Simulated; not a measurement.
# LaP (rocksalt type): a single-point run

The task is a single-point run on LaP (rocksalt type). The structure is shown as the input types it.

Computed with an electronic-structure code (DFT, PBE, all-electron LAPW, scalar-relativistic, unless a step's input says otherwise).

## 1. The structure to begin with

Symmetry: Fm-3m, No. 225, cubic system. The conventional cell has a = 6.171 Å, b = 6.171 Å, c = 6.171 Å, α = 90.00°, β = 90.00°, γ = 90.00°. La (site symmetry m-3m) has 6 P at 3.09 Å as nearest neighbours. P (site symmetry m-3m) is surrounded by 6 La at 3.09 Å.

Structure file:

```cif
data_structure
_symmetry_space_group_name_H-M 'Fm-3m'
_symmetry_Int_Tables_number 225
_cell_length_a 6.1708
_cell_length_b 6.1708
_cell_length_c 6.1708
_cell_angle_alpha 90.000
_cell_angle_beta 90.000
_cell_angle_gamma 90.000
_cell_volume 234.98
loop_
_atom_site_label
_atom_site_type_symbol
_atom_site_symmetry_multiplicity
_atom_site_Wyckoff_symbol
_atom_site_fract_x
_atom_site_fract_y
_atom_site_fract_z
_atom_site_occupancy
La1 La 4 a 0.00000 0.00000 0.00000 1
P1 P 4 b 0.50000 0.00000 0.00000 1
```

## 2. The calculation

Input file input.yaml:

```yaml
crystal:
  lattice:
    - [0.0, 3.0854224619, 3.0854224619]
    - [3.0854224619, 0.0, 3.0854224619]
    - [3.0854224619, 3.0854224619, 0.0]
  atoms:
    - { symbol: La, position: [0.0, 0.0, 0.0] }
    - { symbol: P, position: [0.5, 0.5, 0.5] }
kpoints:
  mp_grid: { grid: [1, 1, 1] }
scf:
  occupations: { method: fermi_dirac, width: 0.08 }
  max_iter: 60
hamiltonian:
  xc: pbe
  pseudopotentials: { kind: all_electron, lapw: { basis_error: 0.00025 } }
output:
  forces: true
  stress: true
  eigenvalues: true
```

On the command line:

```bash
$ dft run input.yaml --threads 1 --pin off --max-ram 2048MiB --backend cpu --events-out ev --progress --plain --runs-dir out
```

Q: Will this input give a usable result? If not, why, and what should change?

This run ends as converged. It gives a pressure of 16 GPa, which is large; a structure far from rest gives such values too, whatever the setting.

In the input, kpoints.mp_grid.grid is [1, 1, 1]. One k-point can't sample the Brillouin zone of so small a cell.

The test: set kpoints.mp_grid.grid to [11, 11, 11].

Cost: of two timed runs behind this (inputs of 2 atoms), the shorter needed 3.4 s of wall time and the longer 13 s, on one thread of Arm Neoverse V1. The hosts were shared, so the times are rough. The program was a development build.
